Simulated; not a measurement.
Charge transition levels of Si started on a B site in wurtzite BN

Supercell of 96 atoms (a = 7.623 Å, b = 8.802 Å, c = 8.407 Å, α = 90.00°, β = 90.00°, γ = 90.00°), the single k point (¼, ¼, ¼) without its symmetry partners, the program with PAW and plane waves, without spin–orbit coupling. Each charge state was relaxed with PBEsol; other functionals are single points on PBEsol atoms; where several starts ran, each row takes the lowest. The valence top and gap of the host come from its small cell on a dense mesh, with the band extrema sought between the mesh points, lined up by the mean potential. Energies hold the monopole and alignment terms (assumed dielectric constant 7) and put the Fermi level at the host's valence top.

PBEsol (host gap 4.96 eV):

```
charge  energy less that of q = +1 (eV)  moment (μB)  nearest atoms to the placed atom or the middle of the vacant sites (Å)
    +1                            0.000  0 (no spin)                                          N 1.68, N 1.68, N 1.69, N 1.70
    0*                            5.161          1.0                                          N 1.69, N 1.69, N 1.70, N 1.78
    −1                            9.356  0 (no spin)                                          N 1.69, N 1.70, N 1.71, N 1.75
```

(1) Where do the PBEsol transition levels lie? A level (q/q′) is [E(q′) − E(q)]/(q − q′).

HSE06 (host gap 6.52 eV):

```
charge  energy less that of q = +1 (eV)  moment (μB)  nearest atoms to the placed atom or the middle of the vacant sites (Å)
    +1                            0.000  0 (no spin)                                          N 1.68, N 1.68, N 1.69, N 1.70
     0                            6.261          1.0                                          N 1.69, N 1.69, N 1.70, N 1.78
    −1                           11.260  0 (no spin)                                          N 1.69, N 1.70, N 1.71, N 1.75
```

(2) Where do the HSE06 transition levels lie? A level (q/q′) is [E(q′) − E(q)]/(q − q′).

(3) By HSE06 the formation energies against the elements at the valence top are 0.08 eV (q = +1), 6.34 eV (q = 0), 11.34 eV (q = −1). Which of these states is stable with the Fermi level 3.26 eV above the valence top?

* the charge sits partly or wholly in a band of the host, so this cell can't place a level with this state, and a match or miss with it says little.

A level within a few tenths of an eV of an edge may be shallow, or near the edge only because that functional's gap is too small. A cell of this size at one k point can't place a shallow carrier.

Semilocal functionals tend to spread a hole or an electron that a hybrid traps, and a hybrid on PBEsol atoms lacks the distortion that traps it.

By PBEsol the host's top filled band at this k point lies 0.33 eV below the valence top and its lowest empty band 0.93 eV above the conduction edge. A charge in those bands shifts the levels by as much, and the point-charge term doesn't apply to it.

## Answers

(1) Among the charges computed, from the valence top: (+1/−1) at 4.68 eV.

(2) Among the charges computed, from the valence top: (+1/−1) at 5.63 eV. The state 0 is never the lowest among those computed.

(3) E(q) + q·E_F gives 3.34 eV (q = +1), 6.34 eV (q = 0), 8.08 eV (q = −1), so q = +1 (charges beyond the list could lie lower).

Silicon brings one valence electron more than the boron it replaces, so it should act as a donor, and over most of the gap it is indeed positive. In HSE06, however, it passes directly to −1 at 5.63 eV, high in the gap, so two neutral centres would lower their energy by becoming one positive and one negative. Such negative-U behaviour requires the relaxation around the second electron to outweigh the Coulomb repulsion, as in DX-like centres. The Si–N distances don't reveal that relaxation: the longest listed is 1.78 Å in the neutral state and only 1.75 Å in the negative one. This suggests that the extra charge is held partly by a distortion beyond the silicon's nearest neighbours, perhaps at a nearby boron atom. Among the states computed, the result points to self-compensation as the Fermi level nears the conduction band, rather than to simple shallow doping. An open-shell −1 state, if lower in energy, would only strengthen the preference for capturing two electrons.

Cost: 16 of the runs behind this (inputs of 2 to 96 atoms) took 0.7 s to 12 min of wall time each (median 10 s), on 2 to 8 threads of Arm Neoverse V2 (where recorded), plus one NVIDIA GB200 or GB300 GPU for 13 of the runs. Among them: PBEsol single point (5 runs, 2 to 96 atoms), 0.7 to 3.6 s each on 7 to 8 threads, plus one NVIDIA GB300 GPU for 4 of the runs; PBEsol relaxation (2 runs, 96 atoms), 9.6 to 11 s each on one NVIDIA GB200 GPU, with 8 threads; HSE06 single point (8 runs, 2 to 96 atoms), 10 s to 12 min each on 2 to 8 threads, plus one NVIDIA GB200 or GB300 GPU for 6 of the runs. Launch command of the longest: `dft run in.yaml --threads 8 --pin off --max-ram 118750MiB --runs-dir r --events-out ev --progress --plain --backend cuda --devices 0,`. This isn't a like-for-like benchmark. Some machines were shared, and the program was a development build.
